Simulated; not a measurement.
Theory: DFT PBE, scalar-relativistic, plane waves, PAW. All cells share a 420 eV cutoff and Γ-centred k meshes spaced at most about 0.3 Å⁻¹ (about 0.25 or finer for metals, 2π included). No spin polarisation.

All energies are static (0 K, no zero-point motion).

Two relaxed structures of Zn₄Te₃O:

A.

```
Zn Te O
1.0
     4.37171    0.00000    0.00000
     0.00000    8.27256    0.00000
    -0.39467    0.00000    5.76205
Zn Te O
4 3 1
Cartesian
  0.1255 2.4561 0.1593
  2.0576 0.0000 2.9193
  0.1255 5.8164 0.1593
  1.2816 4.1363 2.7439
  1.9190 2.1904 4.3620
  4.2610 0.0000 1.4110
  1.9190 6.0821 4.3620
  0.2710 4.1363 1.1618
```

B.

```
Zn Te O
1.0
     5.79025    0.00000    0.00000
     0.00000    5.79025    0.00000
     0.00000    0.00000    5.79025
Zn Te O
4 3 1
Direct
  0.21012 0.78988 0.78988
  0.78988 0.78988 0.21012
  0.78988 0.21012 0.78988
  0.21012 0.21012 0.21012
  0.50000 0.00000 0.50000
  0.00000 0.50000 0.50000
  0.50000 0.50000 0.00000
  0.00000 0.00000 0.00000
```

Question: Which is lower in energy, and by how much?

Answer: A is lower, by 77 meV/atom. A has space group Pm (No. 6), 26.0 Å³/atom and a gap of 0.76 eV on its mesh; B has space group P-43m (No. 215), 24.3 Å³/atom and no gap. Counting O or Te atoms around Zn (for each partner element, those within 1.25 times its shortest distance or 1.15 times the sum of covalent radii, where it is the nearest in units of that sum or under 1.3; a slash parts the counts of unlike sites), A has Zn 3/4 and B has Zn 4. The lower one is the more open, so pressure narrows the difference. In A, Zn on a site of symmetry 1 has 1 O at 1.96 Å and 3 Te at 2.70–2.77 Å; around Te on a site of symmetry 1 lie 4 Zn at 2.61–2.70 Å; O has 3 Zn at 1.88–1.96 Å; 3 more sites not described. In B, around Zn lie 1 O at 2.11 Å and 3 Te at 2.67 Å; around Te lie 4 Zn at 2.67 Å; around O lie 4 Zn at 2.11 Å. Origin: A, invented, then shaken at random and relaxed again; B, invented.

These runs have no spin–orbit coupling, which can matter for Te. Kohn–Sham gaps at this level usually fall short of measured ones. The missing spin–orbit coupling can work the other way here. The zero gap of P-43m may come from the functional, which often closes small gaps. Cells relaxed within their symmetry can be saddle points.
